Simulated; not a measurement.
# Nb started on a Y site in rocksalt YN, 64 atoms, charge +2

All numbers come from an electronic-structure code (PAW, plane waves, no spin–orbit coupling) at the single k point (¼, ¼, ¼) without its symmetry partners. The atoms were relaxed with PBEsol in a fixed cell; other functionals are single points on those atoms unless said otherwise. The valence top and gap of the host come from its small cell on a dense mesh, with the band extrema sought between the mesh points, lined up by the mean potential, PBEsol gap 0.07 eV, HSE06 gap 1.05 eV, r²SCAN gap 0.54 eV. The charge correction uses an assumed dielectric constant of 20.

Cell: a = 9.713 Å, b = 9.713 Å, c = 9.713 Å, α = 90.00°, β = 90.00°, γ = 90.00°.

Nearest atoms after relaxation, from the placed atom (for vacancies from the middle of the vacant sites): N at 2.04 Å, N at 2.04 Å, N at 2.04 Å, N at 2.45 Å, N at 2.46 Å, N at 2.46 Å, Y at 3.34 Å, Y at 3.34 Å.

Chemical potentials μ are those of reference phases of the elements at zero temperature by the same functional (the usual solids, diamond for C, grey Sn, and the molecules H2, N2, O2, F2, Cl2, Br2 and S8).

| functional | E(defect) − E(host) − Σ nμ + q·E_VBM (eV) | monopole (eV) | alignment (eV) | formation energy at E_F = VBM (eV) | moment (μB) | wall time, shared host |
| --- | --- | --- | --- | --- | --- | --- |
| PBEsol | -0.24 | 0.42 | 0.21 | 0.39 | 0 (no spin) | 25 s on NVIDIA H100 (relaxation) |
| HSE06 | -1.48 | 0.42 | 0.23 | -0.83 | 0 (no spin) | 50 s on NVIDIA H100 |
| r²SCAN | -0.59 | 0.42 | 0.22 | 0.05 | 0 (no spin) | 14 s on NVIDIA H100 |

Q: How does the monopole term follow by hand for this cubic cell?

A: q²·α·e²/(4πε₀)/(2εL) with the Madelung constant α = 2.837 and e²/4πε₀ = 14.40 eV·Å: 4 × 2.837 × 14.40 / (2 × 20 × 9.713) = 0.42 eV.

All elements are taken at their own reference at once; growth conditions shift these energies, within the limits that competing phases set.

The runs had no spin; a d shell or close levels can favour a state with a moment.

One k point and a cell of this size can leave errors of several tenths of an eV in such numbers.
